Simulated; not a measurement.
# Eigenvalues along a path: TiAu

```
CELL_PARAMETERS angstrom
3.26373 0.00000 0.00000
0.00000 3.26373 0.00000
0.00000 0.00000 3.26373
ATOMIC_POSITIONS crystal
Ti 0.50000 0.50000 0.50000
Au 0.00000 0.00000 0.00000
```

The cell comes from a relaxation on PAW files under the same functional, begun from a database entry that needn't be the ground state.

Level of theory: DFT with PBE, with spin–orbit coupling, in the program; a Γ-centred 13×13×13 k mesh, Fermi–Dirac smearing of 0.05 eV, no spin polarisation. LAPW: all electrons, basis error target 0.5 meV/atom.

This run: spin-orbit coupling on.

Path points, in fractions of the reciprocal vectors: Γ (0.000, 0.000, 0.000), X (0.000, 0.500, 0.000), M (0.500, 0.500, 0.000), R (0.500, 0.500, 0.500). The distance column jumps between branches of the path. Levels in eV from the Fermi level; bands 41 to 64, counted from the lowest band of the run. The gap is zero, the pressure -0.91 GPa.

```
# k(1/Å) point b41 b42 b43 b44 b45 b46 b47 b48 b49 b50 b51 b52 b53 b54 b55 b56 b57 b58 b59 b60 b61 b62 b63 b64
0.000 Γ -8.61 -8.61 -6.44 -6.44 -6.44 -6.44 -4.46 -4.46 -4.46 -4.46 -3.74 -3.74 0.28 0.28 0.28 0.28 1.87 1.87 1.87 1.87 1.99 1.99 5.59 5.59
0.120 - -8.54 -8.54 -6.42 -6.42 -6.41 -6.41 -4.47 -4.47 -4.46 -4.46 -3.75 -3.75 0.24 0.24 0.29 0.29 1.76 1.76 1.82 1.82 1.93 1.93 5.59 5.59
0.241 - -8.34 -8.34 -6.38 -6.38 -6.31 -6.31 -4.49 -4.49 -4.44 -4.44 -3.77 -3.77 0.14 0.14 0.30 0.30 1.49 1.49 1.60 1.60 1.85 1.85 5.15 5.15
0.361 - -8.03 -8.03 -6.31 -6.31 -6.16 -6.16 -4.52 -4.52 -4.43 -4.43 -3.78 -3.78 -0.02 -0.02 0.26 0.26 1.15 1.15 1.29 1.29 1.76 1.76 4.26 4.26
0.481 - -7.63 -7.63 -6.22 -6.22 -5.97 -5.97 -4.53 -4.53 -4.41 -4.41 -3.79 -3.79 -0.22 -0.22 0.07 0.07 0.83 0.83 0.97 0.97 1.66 1.66 3.40 3.40
0.602 - -7.20 -7.20 -6.14 -6.14 -5.71 -5.71 -4.50 -4.50 -4.41 -4.41 -3.78 -3.78 -0.42 -0.42 -0.39 -0.39 0.56 0.56 0.70 0.70 1.56 1.56 2.83 2.83
0.722 - -6.84 -6.84 -6.07 -6.07 -5.42 -5.42 -4.40 -4.40 -4.38 -4.38 -3.75 -3.75 -1.11 -1.11 -0.60 -0.60 0.34 0.34 0.49 0.49 1.47 1.47 2.59 2.59
0.842 - -6.62 -6.62 -6.02 -6.02 -5.18 -5.18 -4.40 -4.40 -4.12 -4.12 -3.73 -3.73 -1.87 -1.87 -0.72 -0.72 0.20 0.20 0.36 0.36 1.42 1.42 2.53 2.53
0.963 X -6.55 -6.55 -6.00 -6.00 -5.09 -5.09 -4.40 -4.40 -3.89 -3.89 -3.72 -3.72 -2.27 -2.27 -0.77 -0.77 0.16 0.16 0.31 0.31 1.40 1.40 2.53 2.53
1.083 - -6.52 -6.52 -5.99 -5.99 -5.16 -5.16 -4.50 -4.50 -3.84 -3.84 -3.63 -3.63 -2.28 -2.28 -0.70 -0.70 0.21 0.21 0.36 0.36 1.42 1.42 2.53 2.53
1.203 - -6.45 -6.45 -5.97 -5.97 -5.29 -5.29 -4.62 -4.62 -3.96 -3.96 -3.26 -3.26 -2.31 -2.31 -0.52 -0.52 0.31 0.31 0.54 0.54 1.47 1.47 2.53 2.53
1.324 - -6.40 -6.40 -5.99 -5.99 -5.32 -5.32 -4.72 -4.72 -4.13 -4.13 -2.80 -2.80 -2.34 -2.34 -0.25 -0.25 0.40 0.40 0.82 0.82 1.56 1.56 2.52 2.52
1.444 - -6.41 -6.41 -6.13 -6.13 -5.19 -5.19 -4.75 -4.75 -4.24 -4.24 -2.47 -2.47 -2.16 -2.16 0.05 0.05 0.44 0.44 1.14 1.14 1.66 1.66 2.48 2.48
1.564 - -6.44 -6.44 -6.30 -6.30 -5.15 -5.15 -4.74 -4.74 -4.09 -4.09 -2.43 -2.43 -1.62 -1.62 0.29 0.29 0.43 0.43 1.43 1.43 1.75 1.75 2.41 2.41
1.685 - -6.48 -6.48 -6.45 -6.45 -5.20 -5.20 -4.80 -4.80 -3.68 -3.68 -2.35 -2.35 -1.09 -1.09 0.16 0.16 0.58 0.58 1.67 1.67 1.84 1.84 2.29 2.29
1.805 - -6.54 -6.54 -6.50 -6.50 -5.24 -5.24 -4.87 -4.87 -3.33 -3.33 -2.16 -2.16 -0.76 -0.76 -0.02 -0.02 0.69 0.69 1.81 1.81 1.92 1.92 2.16 2.16
1.925 M -6.57 -6.57 -6.51 -6.51 -5.26 -5.26 -4.89 -4.89 -3.21 -3.21 -2.01 -2.01 -0.76 -0.76 -0.01 -0.01 0.70 0.70 1.85 1.85 1.95 1.95 2.10 2.10
2.095 - -6.52 -6.52 -6.48 -6.48 -5.23 -5.23 -4.84 -4.84 -3.43 -3.43 -2.38 -2.38 -0.64 -0.64 -0.08 -0.08 0.68 0.68 1.75 1.75 1.91 1.91 2.24 2.24
2.265 - -6.50 -6.50 -6.32 -6.32 -5.15 -5.15 -4.75 -4.75 -3.88 -3.88 -3.20 -3.20 -0.55 -0.55 0.00 0.00 0.53 0.53 1.42 1.42 1.89 1.89 2.67 2.67
2.436 - -6.57 -6.57 -6.14 -6.14 -5.20 -5.20 -4.77 -4.77 -4.18 -4.18 -3.92 -3.92 -0.44 -0.44 0.11 0.11 0.37 0.37 1.05 1.05 1.88 1.88 3.37 3.37
2.606 - -6.91 -6.91 -6.08 -6.08 -5.63 -5.63 -4.70 -4.70 -4.39 -4.39 -4.00 -4.00 -0.19 -0.19 0.14 0.14 0.32 0.32 0.84 0.84 1.87 1.87 4.20 4.20
2.776 - -7.50 -7.50 -6.17 -6.17 -5.97 -5.97 -4.57 -4.57 -4.49 -4.49 -3.87 -3.87 0.00 0.00 0.24 0.24 0.56 0.56 0.91 0.91 1.88 1.88 5.01 5.01
2.946 - -8.08 -8.08 -6.30 -6.30 -6.22 -6.22 -4.51 -4.51 -4.47 -4.47 -3.80 -3.80 0.12 0.12 0.26 0.26 1.13 1.13 1.29 1.29 1.89 1.89 5.51 5.51
3.116 - -8.47 -8.47 -6.40 -6.40 -6.38 -6.38 -4.47 -4.47 -4.46 -4.46 -3.76 -3.76 0.23 0.23 0.27 0.27 1.64 1.64 1.74 1.74 1.92 1.92 5.64 5.64
3.286 Γ -8.61 -8.61 -6.44 -6.44 -6.44 -6.44 -4.46 -4.46 -4.46 -4.46 -3.74 -3.74 0.28 0.28 0.28 0.28 1.87 1.87 1.87 1.87 1.99 1.99 5.59 5.59
3.495 - -8.41 -8.41 -6.38 -6.38 -6.36 -6.36 -4.48 -4.48 -4.46 -4.46 -3.76 -3.76 0.24 0.24 0.25 0.25 1.48 1.48 1.78 1.78 1.84 1.84 5.70 5.70
3.703 - -7.83 -7.83 -6.21 -6.21 -6.15 -6.15 -4.52 -4.52 -4.51 -4.51 -3.85 -3.85 0.17 0.17 0.21 0.21 0.79 0.79 1.51 1.51 1.53 1.53 5.84 5.84
3.912 - -6.97 -6.97 -6.02 -6.02 -5.89 -5.89 -4.64 -4.64 -4.53 -4.53 -4.10 -4.10 0.18 0.18 0.20 0.20 0.59 0.59 1.14 1.14 1.20 1.20 5.84 5.84
4.120 - -6.16 -6.16 -5.92 -5.92 -5.55 -5.55 -4.66 -4.66 -4.43 -4.43 -4.42 -4.42 0.01 0.01 0.15 0.15 1.01 1.01 1.02 1.02 1.16 1.16 5.65 5.65
4.328 - -6.09 -6.09 -5.94 -5.94 -4.96 -4.96 -4.53 -4.53 -4.18 -4.18 -4.17 -4.17 -0.51 -0.51 -0.23 -0.23 1.26 1.26 1.31 1.31 2.27 2.27 5.13 5.13
4.537 - -6.15 -6.15 -6.03 -6.03 -5.10 -5.10 -3.94 -3.94 -3.79 -3.79 -3.28 -3.28 -1.14 -1.14 -0.81 -0.81 1.69 1.69 1.72 1.72 3.50 3.50 4.39 4.39
4.745 - -6.14 -6.14 -6.10 -6.10 -5.18 -5.18 -3.44 -3.44 -3.37 -3.37 -2.43 -2.43 -1.68 -1.68 -1.40 -1.40 2.03 2.03 2.03 2.03 2.84 2.84 5.56 5.56
4.954 R -6.13 -6.13 -6.13 -6.13 -5.19 -5.19 -3.14 -3.14 -3.14 -3.14 -2.35 -2.35 -1.69 -1.69 -1.69 -1.69 2.15 2.15 2.15 2.15 2.31 2.31 6.73 6.73
5.124 - -6.14 -6.14 -6.11 -6.11 -5.18 -5.18 -3.41 -3.41 -3.26 -3.26 -2.30 -2.30 -1.76 -1.76 -1.49 -1.49 2.03 2.03 2.11 2.11 2.68 2.68 5.93 5.93
5.294 - -6.17 -6.17 -6.05 -6.05 -5.14 -5.14 -3.87 -3.87 -3.69 -3.69 -2.39 -2.39 -1.71 -1.71 -1.04 -1.04 1.72 1.72 1.99 1.99 3.46 3.46 4.80 4.80
5.464 - -6.20 -6.20 -5.98 -5.98 -5.05 -5.05 -4.34 -4.34 -4.23 -4.23 -2.46 -2.46 -1.66 -1.66 -0.57 -0.57 1.26 1.26 1.83 1.83 3.49 3.49 3.88 3.88
5.634 - -6.19 -6.19 -5.91 -5.91 -5.06 -5.06 -4.79 -4.79 -4.47 -4.47 -2.47 -2.47 -1.83 -1.83 -0.20 -0.20 0.73 0.73 1.70 1.70 2.67 2.67 3.19 3.19
5.804 - -6.17 -6.17 -5.91 -5.91 -5.39 -5.39 -4.79 -4.79 -4.39 -4.39 -2.50 -2.50 -2.22 -2.22 0.04 0.04 0.19 0.19 1.62 1.62 1.80 1.80 2.76 2.76
5.975 - -6.30 -6.30 -5.96 -5.96 -5.41 -5.41 -4.72 -4.72 -4.12 -4.12 -2.93 -2.93 -2.33 -2.33 -0.29 -0.29 0.17 0.17 1.02 1.02 1.53 1.53 2.58 2.58
6.145 - -6.48 -6.48 -5.99 -5.99 -5.21 -5.21 -4.55 -4.55 -3.88 -3.88 -3.50 -3.50 -2.29 -2.29 -0.64 -0.64 0.20 0.20 0.47 0.47 1.44 1.44 2.53 2.53
6.315 X -6.55 -6.55 -6.00 -6.00 -5.09 -5.09 -4.40 -4.40 -3.89 -3.89 -3.72 -3.72 -2.27 -2.27 -0.77 -0.77 0.16 0.16 0.31 0.31 1.40 1.40 2.53 2.53
7.676 R -6.13 -6.13 -6.13 -6.13 -5.19 -5.19 -3.14 -3.14 -3.14 -3.14 -2.35 -2.35 -1.69 -1.69 -1.69 -1.69 2.15 2.15 2.15 2.15 2.31 2.31 6.73 6.73
7.797 - -6.14 -6.14 -6.11 -6.11 -5.19 -5.19 -3.35 -3.35 -3.14 -3.14 -2.29 -2.29 -1.69 -1.69 -1.65 -1.65 2.07 2.07 2.15 2.15 2.50 2.50 6.26 6.26
7.917 - -6.17 -6.17 -6.09 -6.09 -5.17 -5.17 -3.82 -3.82 -3.15 -3.15 -2.17 -2.17 -1.69 -1.69 -1.54 -1.54 1.87 1.87 2.14 2.14 2.98 2.98 5.44 5.44
8.037 - -6.23 -6.23 -6.06 -6.06 -5.14 -5.14 -4.36 -4.36 -3.17 -3.17 -2.04 -2.04 -1.66 -1.66 -1.36 -1.36 1.60 1.60 2.13 2.13 3.54 3.54 4.60 4.60
8.158 - -6.31 -6.31 -6.06 -6.06 -5.08 -5.08 -4.82 -4.82 -3.18 -3.18 -1.97 -1.97 -1.55 -1.55 -1.11 -1.11 1.31 1.31 2.12 2.12 3.77 3.77 4.07 4.07
8.278 - -6.41 -6.41 -6.15 -6.15 -5.12 -5.12 -5.02 -5.02 -3.20 -3.20 -1.97 -1.97 -1.33 -1.33 -0.81 -0.81 1.06 1.06 2.11 2.11 3.06 3.06 3.38 3.38
8.398 - -6.49 -6.49 -6.31 -6.31 -5.23 -5.23 -4.95 -4.95 -3.21 -3.21 -1.99 -1.99 -1.08 -1.08 -0.47 -0.47 0.86 0.86 2.10 2.10 2.45 2.45 2.69 2.69
8.519 - -6.55 -6.55 -6.45 -6.45 -5.26 -5.26 -4.90 -4.90 -3.21 -3.21 -2.01 -2.01 -0.85 -0.85 -0.16 -0.16 0.74 0.74 2.01 2.01 2.10 2.10 2.17 2.17
8.639 M -6.57 -6.57 -6.51 -6.51 -5.26 -5.26 -4.89 -4.89 -3.21 -3.21 -2.01 -2.01 -0.76 -0.76 -0.01 -0.01 0.70 0.70 1.85 1.85 1.95 1.95 2.10 2.10
```

The run behind this (2 atoms in its input) took 6.8 min on one thread of Arm Neoverse V2, with a peak memory of 0.94 GiB. Launch command: `dft run input.yaml --threads 1 --pin off --max-ram 2048MiB --backend cpu --events-out ev --progress --plain --runs-dir out`. The host was shared, so the time is rough. The program was a development build.
